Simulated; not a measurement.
**DyRuC (P-6m2)**

These are results of DFT PBE, scalar-relativistic, plane waves, PAW, and for the lanthanide a 4f-in-core norm-conserving potential, not measurements.

Settings: cutoff 630 eV, Γ-centred mesh 12×12×12 on the computed 3-atom cell, Gaussian smearing of 0.10 eV; no spin polarisation.

The structure is relaxed at this level of theory with its symmetry kept, and needn't be the ground state of this composition.

```cif
data_structure
_symmetry_space_group_name_H-M 'P-6m2'
_symmetry_Int_Tables_number 187
_cell_length_a 4.2213
_cell_length_b 4.2213
_cell_length_c 3.8722
_cell_angle_alpha 90.000
_cell_angle_beta 90.000
_cell_angle_gamma 120.000
_cell_volume 59.76
loop_
_atom_site_label
_atom_site_type_symbol
_atom_site_symmetry_multiplicity
_atom_site_Wyckoff_symbol
_atom_site_fract_x
_atom_site_fract_y
_atom_site_fract_z
_atom_site_occupancy
Dy1 Dy 1 b 0.00000 0.00000 0.50000 1
Ru1 Ru 1 e 0.66667 0.33333 0.00000 1
C1 C 1 f 0.66667 0.33333 0.50000 1
```

| Item | Value |
| --- | --- |
| Space group | P-6m2 (No. 187) |
| Volume per atom | 134.4 bohr³ |
| Kohn–Sham band gap | none (metal) |
| Density of states at the Fermi level | 2.0 states/eV per cell |

Spin-orbit coupling is left out, which matters for the bands of heavy elements.

Another cell of DyRuC relaxed alike, in P6_3/mmc, lies 247 meV/atom lower, so this cell isn't the stable form at this level.

The cell was found from a structure generator's guess, not taken from experiment.

The lanthanide is trivalent by construction, without f bands, f moments or other valences.

Wall-clock times, where recorded: PBE single point (3 atoms), 65 s; PBE cell relaxation (2 runs, 3 to 6 atoms), 2.7 to 3.6 min each. They ran on one thread of Intel Xeon at 2.7 GHz. Launch command: `dft run input.yaml --threads 1 --pin off --max-ram 2560MiB --backend cpu --events-out ev --progress --plain --runs-dir out`. The times give a sense of scale, and aren't a controlled comparison. The hosts were shared, so the times are rough. The program was a development build.
